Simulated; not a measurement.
Structures of Ge$_{2}$P$_{3}$: which is lowest?

Plane-wave DFT with scalar-relativistic PAW potentials, cutoff 420 eV, Γ-centred meshes chosen by cell and gap, Gaussian smearing with energies taken to zero width. Every cell was relaxed (cell and atoms) in a run of its own, within the symmetry of its start. Functional: PBE.

Relaxed structures (starts from databases or built by putting these elements on another compound's sites):
A. Cmc2_1, 10 atoms in the computed cell, a = 6.627 Å, b = 7.813 Å, c = 8.054 Å; sites (symmetry × multiplicity) Ge m.. × 4 + m.. × 4, P 1 × 8 + m.. × 4; start: built
B. P321, 5 atoms in the computed cell, a = 4.946 Å, c = 5.420 Å; sites (symmetry × multiplicity) Ge 3.. × 2, P .2. × 3; start: built
C. P-3m1, 5 atoms in the computed cell, a = 4.137 Å, c = 7.165 Å; sites (symmetry × multiplicity) Ge 3m. × 2, P -3m. × 1 + 3m. × 2; start: built
D. R32, 5 atoms in the computed cell, a = 6.369 Å, c = 8.546 Å; sites (symmetry × multiplicity) Ge 3. × 6, P .2 × 9; start: built

Problem. Rank them by energy. Could pressure change the order?

Solution.
| structure | group | E − E(lowest) (meV/atom) | V (Å³/atom) | gap on mesh (eV) |
| --- | --- | --- | --- | --- |
| A | Cmc2_1 | 0.0 | 20.85 | 0.00 |
| C | P-3m1 | 243 | 21.24 | 0.00 |
| B | P321 | 265 | 22.97 | 0.00 |
| D | R32 | 331 | 20.02 | 0.00 |

A is lowest, 243 meV/atom under C. D is denser by 0.83 Å³/atom, so pressure favours it: ΔE/ΔV, with ΔE in eV and 1 eV/Å³ = 160.2 GPa, gives about 64 GPa for equal enthalpy if both cells were rigid; at such pressures compression changes ΔV much, so this is a scale only. Other structures may lie lower than all of these, and vibrations aren't counted.

Cost: 4 timed runs behind this (PBE cell relaxation; inputs of 5 to 10 atoms) took 2.2 to 7.6 min of wall time each, on one thread of Arm Neoverse V2 (where recorded). Launch command: `dft run input.yaml --threads 1 --pin off --max-ram 2560MiB --backend cpu --events-out ev --progress --plain --runs-dir out`. Some hosts were shared, so the times are rough. The program was a development build.
